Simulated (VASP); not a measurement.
**VASP 6.6.1, r²SCAN single-point calculation, CdTe (strained zincblende)**

INCAR

```
ISMEAR = 0
LWAVE = .FALSE.
EDIFF = 1E-7
NBANDS = 16
LCHARG = .FALSE.
SIGMA = 0.01
IBRION = -1
LREAL = .FALSE.
ALGO = Normal
ENCUT = 520
METAGGA = R2SCAN
PREC = Accurate
ISIF = 2
LASPH = .TRUE.
NELM = 120
NSW = 0
```

KPOINTS

```
KPOINTS created by Atomic Simulation Environment
0
Gamma
6 6 6
0 0 0
```

KPOINTS_OPT

```
special points
7
Reciprocal
0.0000000000 0.0000000000 0.0000000000 1
-0.5000000000 -0.5000000000 0.0000000000 1
-0.3750000000 -0.3750000000 0.2500000000 1
-0.3750000000 0.0000000000 0.3750000000 1
0.0000000000 0.0000000000 0.5000000000 1
-0.5000000000 -0.2500000000 0.2500000000 1
-0.0312500000 0.0052080000 0.0208330000 1
```

POSCAR

```
Cd Te
 1.0000000000000000
    -0.1567312606000000    3.2544220602000000    3.2544220602000000
     3.2544220602000000   -0.1567312606000000    3.2544220602000000
     3.2544220602000000    3.2544220602000000   -0.1567312606000000
 Cd  Te
   1   1
Cartesian
 -0.0284393655129598 -0.0284393655129598 -0.0284393655129598
  1.6164675804629598  1.6164675804629598  1.6164675804629598
```

VASP ran with the recommended PBE PAW datasets (18 valence electrons in the cell).

Command

```
mpirun -np 1 vasp_std
```

From OUTCAR

```
k-points           NKPTS =     32   k-points in BZ     NKDIM =     32   number of bands    NBANDS=     16

   NELECT =      18.0000    total number of electrons

   dimension x,y,z NGX =    36 NGY =   36 NGZ =   36
   dimension x,y,z NGXF=    72 NGYF=   72 NGZF=   72

  energy-cutoff  :      520.00
  volume of cell :       73.91
      direct lattice vectors                 reciprocal lattice vectors
    -0.156731261  3.254422060  3.254422060    -0.142961343  0.150194638  0.150194638
     3.254422060 -0.156731261  3.254422060     0.150194638 -0.142961343  0.150194638
     3.254422060  3.254422060 -0.156731261     0.150194638  0.150194638 -0.142961343

 k-points in reciprocal lattice and weights: KPOINTS created by Atomic Simulation Env
   0.00000000  0.00000000  0.00000000       0.005
   0.16666667  0.00000000  0.00000000       0.028
   0.33333333 -0.00000000 -0.00000000       0.028
   0.50000000 -0.00000000 -0.00000000       0.014
   0.16666667  0.16666667  0.00000000       0.028
   0.33333333  0.16666667  0.00000000       0.056
   0.50000000  0.16666667 -0.00000000       0.056
  -0.33333333  0.16666667  0.00000000       0.056
   ...

 E-fermi :   1.6478

 k-point     1 :       0.0000    0.0000    0.0000
  band No.  band energies     occupation
      1      -9.6740      2.00000
      2      -6.9318      2.00000
      3      -6.9314      2.00000
      4      -6.9314      2.00000
      5      -6.7130      2.00000
      6      -6.7130      2.00000
      7       1.2908      2.00000
      8       1.2908      2.00000
      9       1.5330      2.00000
     10       2.3721      0.00000
     11       6.2828      0.00000
     12       6.2828      0.00000
     13       6.9635      0.00000
     14       9.2052      0.00000
     15      11.0814      0.00000
     16      11.0814      0.00000

 k-point     2 :       0.1667    0.0000    0.0000
  band No.  band energies     occupation
      1      -9.5919      2.00000
      2      -6.9196      2.00000
      3      -6.9160      2.00000
      4      -6.8521      2.00000
      5      -6.7148      2.00000
      6      -6.7119      2.00000
      7      -0.2641      2.00000
      8       1.1156      2.00000
      9       1.3582      2.00000
     10       3.4485      0.00000
     11       6.3953      0.00000
     12       6.6278      0.00000
     13       7.1506      0.00000
     14      10.1200      0.00000
     15      10.1420      0.00000
     16      10.5773      0.00000

 k-point     3 :       0.3333   -0.0000   -0.0000
  band No.  band energies     occupation
      1      -9.4283      2.00000
      2      -6.8958      2.00000
      3      -6.8878      2.00000
      4      -6.7150      2.00000
      5      -6.7077      2.00000
      6      -6.6138      2.00000
      7      -1.9476      2.00000
      8       0.8127      2.00000
      9       1.0428      2.00000
     10       3.7234      0.00000
     11       7.0326      0.00000
     12       7.1451      0.00000
     13       7.8205      0.00000
     14       9.9494      0.00000
     15      10.2773      0.00000
     16      11.1123      0.00000

 k-point     4 :       0.5000   -0.0000   -0.0000
  band No.  band energies     occupation
      1      -9.3480      2.00000
      2      -6.8861      2.00000
      3      -6.8758      2.00000
      4      -6.7127      2.00000
      5      -6.7015      2.00000
      6      -6.4277      2.00000
      7      -2.6786      2.00000
      8       0.6784      2.00000
      9       0.9034      2.00000
     10       3.6576      0.00000
     11       7.0554      0.00000
     12       7.1654      0.00000
     13       8.6680      0.00000
     14      10.2495      0.00000
     15      11.4592      0.00000
     16      11.9103      0.00000

 k-point     5 :       0.1667    0.1667    0.0000
  band No.  band energies     occupation
      1      -9.5602      2.00000
      2      -6.9043      2.00000
      3      -6.8985      2.00000
      4      -6.8470      2.00000
      5      -6.7180      2.00000
      6      -6.7066      2.00000
      7      -0.2282      2.00000
      8       0.7443      2.00000
      9       1.0183      2.00000
     10       3.9402      0.00000
     11       5.6004      0.00000
     12       7.2107      0.00000
     13       7.5065      0.00000
     14       8.9966      0.00000
     15      10.9116      0.00000
     16      11.3180      0.00000

 k-point     6 :       0.3333    0.1667    0.0000
  band No.  band energies     occupation
      1      -9.4229      2.00000
      2      -6.8793      2.00000
      3      -6.8731      2.00000
      4      -6.7484      2.00000
      5      -6.7016      2.00000
      6      -6.6302      2.00000
      7      -1.5462      2.00000
      8       0.3613      2.00000
      9       0.6893      2.00000
     10       4.5208      0.00000
     11       5.6615      0.00000
     12       7.5005      0.00000
     13       7.9632      0.00000
     14       9.5546      0.00000
     15      11.4792      0.00000
     16      11.6342      0.00000

 k-point     7 :       0.5000    0.1667   -0.0000
  band No.  band energies     occupation
      1      -9.3199      2.00000
      2      -6.8694      2.00000
      3      -6.8575      2.00000
      4      -6.7283      2.00000
      5      -6.7011      2.00000
      6      -6.3985      2.00000
      7      -2.5009      2.00000
      8      -0.0558      2.00000
      9       0.5964      2.00000
     10       4.5688      0.00000
     11       6.4408      0.00000
     12       7.8427      0.00000
     13       7.9924      0.00000
     14      10.5056      0.00000
     15      11.5487      0.00000
     16      11.9790      0.00000

 k-point     8 :      -0.3333    0.1667    0.0000
  band No.  band energies     occupation
      1      -9.3506      2.00000
      2      -6.8786      2.00000
      3      -6.8622      2.00000
      4      -6.7184      2.00000
      5      -6.7106      2.00000
      6      -6.4698      2.00000
      7      -2.2504      2.00000
      8      -0.1888      2.00000
      9       0.8293      2.00000
     10       4.6223      0.00000
     11       6.7775      0.00000
     12       7.5287      0.00000
     13       8.0485      0.00000
     14      10.4501      0.00000
     15      10.8063      0.00000
     16      11.8423      0.00000

 k-point     9 :      -0.1667    0.1667    0.0000
  band No.  band energies     occupation
      1      -9.4859      2.00000
      2      -6.9040      2.00000
      3      -6.8856      2.00000
      4      -6.7443      2.00000
      5      -6.7162      2.00000
      6      -6.6942      2.00000
      7      -1.1528      2.00000
      8       0.2674      2.00000
      9       1.1940      2.00000
     10       4.3485      0.00000
     11       6.5122      0.00000
     12       7.1634      0.00000
     13       7.3088      0.00000
     14       9.7348      0.00000
     15      10.6434      0.00000
     16      11.4133      0.00000

 k-point    10 :       0.3333    0.3333   -0.0000
  band No.  band energies     occupation
      1      -9.3388      2.00000
      2      -6.8423      2.00000
      3      -6.8283      2.00000
      4      -6.7766      2.00000
      5      -6.6931      2.00000
      6      -6.5232      2.00000
      7      -1.8281      2.00000
      8      -0.0796      2.00000
      9       0.2695      2.00000
     10       4.3282      0.00000
     11       5.0227      0.00000
     12       8.6754      0.00000
     13       9.1490      0.00000
     14       9.5479      0.00000
     15      12.0219      0.00000
     16      13.4201      0.00000

 k-point    11 :       0.5000    0.3333    0.0000
  band No.  band energies     occupation
      1      -9.2631      2.00000
      2      -6.8307      2.00000
      3      -6.8186      2.00000
      4      -6.7627      2.00000
      5      -6.6927      2.00000
      6      -6.3277      2.00000
      7      -2.3873      2.00000
      8      -0.6066      2.00000
      9       0.1503      2.00000
     10       4.8098      0.00000
     11       5.0794      0.00000
     12       8.5415      0.00000
     13       9.5758      0.00000
     14      10.6737      0.00000
     15      12.1395      0.00000
     16      13.3895      0.00000

 k-point    12 :      -0.3333    0.3333    0.0000
  band No.  band energies     occupation
      1      -9.2694      2.00000
      2      -6.8490      2.00000
      3      -6.8318      2.00000
      4      -6.7363      2.00000
      5      -6.7047      2.00000
      6      -6.3002      2.00000
      7      -2.4068      2.00000
      8      -0.9561      2.00000
      9       0.4015      2.00000
     10       5.0199      0.00000
     11       6.4188      0.00000
     12       8.4798      0.00000
     13       8.6830      0.00000
     14       9.3583      0.00000
     15      11.0043      0.00000
     16      13.8259      0.00000

 ...

  Total       -0.7623370     -0.7623370     -0.7623370      0.4036460      0.4036460      0.4036460
  in kB      -16.5248251    -16.5248251    -16.5248251      8.7496469      8.7496469      8.7496469
  external PRESSURE =     -16.5248251 kB  Pullay stress =       0.0000000 kB

 POSITION                                       TOTAL-FORCE (eV/Angst)
 -----------------------------------------------------------------------------------
      6.32367      6.32367      6.32367         0.001995      0.001995      0.001995
      1.61647      1.61647      1.61647        -0.001995     -0.001995     -0.001995
 -----------------------------------------------------------------------------------
    total drift:                               -0.000510     -0.000510     -0.000510

  FREE ENERGIE OF THE ION-ELECTRON SYSTEM (eV)
  ---------------------------------------------------
  free  energy   TOTEN  =       -46.5949468153 eV

  energy  without entropy=      -46.5949468153  energy(sigma->0) =      -46.59494682
```

| Quantity | Value |
| --- | --- |
| gap between bands v and c | 0.84 eV |
| least direct gap | 0.84 eV |
| pressure | -1.7 GPa |

Band v is the last that the valence electrons fill when counted band by band, and c is the next.

The run took about 2.2 min on one core of a shared host (Intel Xeon Platinum 8488C) and held 0.23 GiB at most.
